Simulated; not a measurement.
Below is a relaxed structure of Al₅BN₆. The cell was found from a structure generator's guess, not taken from experiment.

All numbers below come from DFT PBE, scalar-relativistic, plane waves, PAW. Cutoff 420 eV, Γ-centred mesh, Gaussian smearing, no spin polarisation.

```
CELL_PARAMETERS angstrom
2.85279 0.00000 0.00000
0.00000 2.85279 0.00000
0.00000 0.00000 11.83843
ATOMIC_POSITIONS crystal
Al 0.00000 0.00000 0.84553
Al 0.00000 0.00000 0.15447
Al 0.50000 0.50000 0.32649
Al 0.00000 0.00000 0.50000
Al 0.50000 0.50000 0.67351
B 0.50000 0.50000 0.00000
N 0.00000 0.00000 0.00000
N 0.50000 0.50000 0.15069
N 0.00000 0.00000 0.32714
N 0.50000 0.50000 0.50000
N 0.00000 0.00000 0.67286
N 0.50000 0.50000 0.84931
```

Formation energies are uncorrected and refer to the elements' standard structures at the same level (N₂ as a molecule).

(1) Find its symmetry and describe it.

(2) What is its formation energy per atom?

(3) Is it a metal?

## Answers

(1) P4/mmm (No. 123), with Al and B ordered on rock salt sites. Conventional cell: a = 2.853 Å, c = 11.838 Å. Al on a site of symmetry 4mm has 1 N at 1.83 Å and 5 N at 2.02–2.04 Å; Al on a second site of symmetry 4mm has 6 N at 2.02–2.08 Å; around B lie 2 N at 1.78 Å and 4 N at 2.02 Å; around N on a site of symmetry 4/mmm lie 2 Al at 1.83 Å and 4 B at 2.02 Å; 4 more sites not described.

(2) −0.808 eV/atom.

(3) No, the gap on the 10×10×4 mesh is 2.49 eV.

The last run used a 10×10×4 mesh (in the run's order of axes) for its 12-atom cell and Gaussian smearing of 0.02 eV. Kohn–Sham gaps at this level usually fall short of measured ones. Symmetry constrained the relaxation, so the result can be a saddle point. Another cell of Al5BN6 relaxed alike, in P-6m2, lies 99 meV/atom lower, so this cell isn't the stable form at this level.

Wall-clock times with 12 atoms in the input, where recorded: PBE single point (2 runs), 6.2 to 33 s each; PBE cell relaxation (3 runs), 62 s to 2 min each. They ran on one thread of Intel Xeon Platinum 8259CL (Skylake/Cascade Lake). Launch command: `dft run input.yaml --threads 1 --pin off --max-ram 2560MiB --backend cpu --events-out ev --progress --plain --runs-dir out`. This isn't a like-for-like benchmark. The hosts were shared, and the program was a development build.
